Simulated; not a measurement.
Input

```yaml
crystal:
  lattice:
    - [-1.7441252718, 1.4300668409, 1.2765775969]
    - [1.4300668409, -1.7441252718, 1.2765775969]
    - [3.1587517057, 3.1587517057, -1.8517761884]
  atoms:
    - { symbol: Ru, position: [0.9584460289, 0.0415539711, 0.0], spin: 1.0 }
    - { symbol: Ru, position: [0.7915539711, 0.2084460289, 0.5], spin: 1.0 }
hamiltonian:
  xc: r2scan
  pseudopotentials:
    kind: paw
    paw:
      Ru: "pseudopotentials/Ru.paw"
basis:
  ecutwfc: 500
  fft_grid_basis: typed
kpoints:
  mp_grid: { grid: [25, 25, 12], shift: [0, 0, 0] }
magnetization:
  spin_polarized: true
scf:
  occupations: { method: fermi_dirac, width: 0.05 }
output:
  stress: true
  write_density: true
  write_potential: true
  elf: true
  volumetric_format: npy
```

Terminal output

```
Engine: dft, x86_64-unknown-linux-gnu
Pseudopotentials: kind: paw
Pseudopotential: Ru, paw, valence charge 16, recommended cutoff 500 eV (meta_gga) 
Functional definition: r2SCAN
  parameter k0 = 0.174
  parameter k1 = 0.065
  parameter a1 = 4.9479
  exchange = r2scan_x(k0 = k0, k1 = k1, a1 = a1)
  correlation = r2scan_c
Crystal: 2 atoms, lattice volume = 23.753 Å³
Basis set: ecut = 500 eV, 603 PW (Γ), exchange–correlation on 80×80×144 points (64 copies of the dense FFT grid, shifted against one another)
Bands: 21, of which v1, the nominal top of the filled ones, is band 16 counted from 1 (15 counted from 0)
Symmetry: 4 space group operations
Space group: C2/c (ITA 15), of the structure as read, at distance tolerance 2.9e-5 Å
Magnetic group: BNS 15.85 (UNI 92), of the structure as read, at distance tolerance 2.9e-5 Å
k-points: 1963 of 7500
Non-local potential: Ru, projectors of the file, l = 0: 3, l = 1: 2, l = 2: 2, l = 3: 1
PAW form: soft (Blöchl's): semilocal exchange-correlation on the pseudo side does not see the compensation charge
PAW frozen core: Ru, regenerated for the run's functional (the file was generated under x = pbe(κ = 0.804, μ = 0.2195149727645171), c = pbe(β = 0.06672455060314922))
PAW one-centre angular grid: Ru, 590 points (default); XC on 160 Gauss nodes
Initial density: superposition of atomic densities (chi_scale 0.1, normalization cell)
Starting moments: Σ|m| = 2 μB on 2 of 2 sites
Initial wavefunctions: pseudopotential atomic-orbital guess
Functional: x = r2scan, c = r2scan; τ floored in thin density (d = 2e-4 eV/Å³)
SCF iter   1: F=—  HF=-11782.319538 eV  |F-HF|=—  |Δ(HF+E_count)|=         —  Δρ=8.20e-2 (↑8.20e-2 ↓4.97e-2)  dr2=3.09e0  dr2_τ=3.99e-2  dr2_m=2.08e-1  M=0.813 μB ∫|m|=0.818 μB  β_m=0.51  ethr=3.10e-3  ⟨swp⟩=5.2  Hψ=349855  notcnv=0
Mixer restart at iter 1: flushing history
SCF iter   2: F=—  HF=-11780.904298 eV  |F-HF|=—  |Δ(HF+E_count)|=    1.42e0  Δρ=5.26e-2 (↑5.26e-2 ↓3.26e-2)  dr2=1.30e0  dr2_τ=1.56e-2  dr2_m=7.94e-2  M=0.672 μB ∫|m|=0.687 μB  β_m=1.00  ethr=3.10e-3  ⟨swp⟩=2.2  Hψ=138027  notcnv=0  defer=1687  κ⁻¹=1.0e0(r=1)
SCF iter   3: F=—  HF=-11780.721800 eV  |F-HF|=—  |Δ(HF+E_count)|=   1.82e-1  Δρ=1.20e-2 (↑1.20e-2 ↓8.50e-3)  dr2=5.44e-2  dr2_τ=1.12e-3  dr2_m=2.14e-3  M=0.379 μB ∫|m|=0.425 μB  β_m=1.00  ethr=3.10e-3  ⟨swp⟩=2.1  Hψ=142128  notcnv=0  defer=1687  κ⁻¹=4.8e-2(r=2)
SCF iter   4: F=—  HF=-11780.920917 eV  |F-HF|=—  |Δ(HF+E_count)|=         —  Δρ=1.25e-2 (↑1.19e-2 ↓1.25e-2)  dr2=8.62e-3  dr2_τ=3.31e-3  dr2_m=2.61e-2  M=0.035 μB ∫|m|=0.092 μB  β_m=0.34  ethr=1.70e-4  ⟨swp⟩=2.5  Hψ=152589  notcnv=0  defer=1711
...
this state was not tested for a lower state beside it, because the mixer in use, unlike msr1, does not test its closes by its own steps (another_mixer; see scf.mixing.algorithm and scf.lower_state_search)
SCF converged after 15 iterations
Magnetization: 0.0000 μB (16.0000 up, 16.0000 down)
Absolute magnetization: 0.0000 μB (∫|ρ↑−ρ↓|, with the PAW one-centre terms)
Spin contamination: 0.0000 ħ² per cell (⟨S²⟩ above its minimum at these occupations)
Per-site moments (μB) at R_I (Å): [(1.051265065858062e-6, 1.0439669420963564), (1.0512650660725798e-6, 1.0439669420963564)]
Free energy (F): -11780.895605 eV
Harris-Foulkes:  -11780.895605 eV  (|F-HF|=6.00e-11)
Internal energy: -11780.885072 eV  (E = F + TS)
E sigma→0 (E₀):  -11780.890338 eV
Entropy (-TS):   -0.010532 eV (-5.266 meV/atom)
Fermi energy:    27.508768 eV
--- Per-component energies (eV) ---
  E_band       = -20.484114
  E_kinetic    = 1041.829600
  E_local      = -2235.302218  (includes V_loc(G=0)·N_el)
  E_nonlocal   = 687.495280
  E_hartree    = 723.316321
  E_xc         = -373.086095
  E_vxc        = -540.724233  (∫ρ·V_xc dr)
  E_paw        = -6958.972895  (= ΣΔE_a)
  E_vpaw       = -458.357191  (= ΣTr[D̂ρ^β])
  E_aug_tail   = 0.000159  (compensation charges beyond the density's cutoff)
  E_vtau       = 37.941894  (kinetic-family band-sum trace: ∫τ·v_τ [+ j·A + Jᵃ·Aᵃ] dr)
  E_ewald      = -4665.543313
  E_core_change = -0.621911  (= ΣΔE_core)
  E_smearing   = -0.010532  (= −TS)
  E_closure    = 0.000000  (closes the sum)
  Σ components = -11780.895605   (vs F -11780.895605, Δ=0.00e0)
--- Stress (GPa, compression-positive) ---
       59.186932       2.183916       0.455298
        2.183916      59.186932       0.455298
        0.455298       0.455298      57.060385
  P = ⅓ Tr σ = 58.4781 GPa (584.781 kbar)
--- Band table (eV; the first three rows and the last of 3926) ---
  k-point 0 ↑: bands = ["-48.1765", "-47.7869", "-18.2195", "-16.6882", "-16.6869", "-16.4104", "-16.4103", "-16.3276", "18.4212", "19.8582", "24.1871", "24.1910", "24.4815", "25.0740", "25.0750", "25.6802", "25.6887", "28.9896", "28.9985", "29.1822", "40.2110"]
  k-point 1 ↑: bands = ["-48.1701", "-47.7938", "-18.1891", "-16.6835", "-16.6822", "-16.4152", "-16.4151", "-16.3621", "18.5159", "19.8966", "24.1211", "24.1249", "24.4307", "25.0118", "25.0130", "25.8266", "25.8350", "28.8852", "29.0030", "29.0113", "40.5837"]
  k-point 2 ↑: bands = ["-48.1511", "-47.8138", "-18.0999", "-16.6698", "-16.6686", "-16.4626", "-16.4292", "-16.4291", "18.7906", "20.0067", "23.9891", "23.9924", "24.2912", "24.8441", "24.8453", "26.1943", "26.2025", "28.1081", "29.0202", "29.0268", "41.5843"]
  k-point 1962 ↓: bands = ["-47.7860", "-47.7860", "-18.0516", "-18.0516", "-16.8331", "-16.8331", "-16.7992", "-16.7992", "20.0021", "20.0021", "21.7835", "21.7835", "26.1266", "26.1266", "28.0795", "28.0795", "29.6362", "29.6362", "31.6520", "31.6520", "40.4085"]
```

Time and hardware: a run of the r2SCAN equation of state behind this (2 atoms in its input) took 92 s of wall time on 2 threads of Arm Neoverse V1, with a peak memory of 0.81 GiB. Launch command: `dft run input.yaml --threads 2 --pin off --max-ram 6144MiB --backend cpu --events-out ev --progress --plain --runs-dir out`. The host was shared with other jobs. The program was a development build.
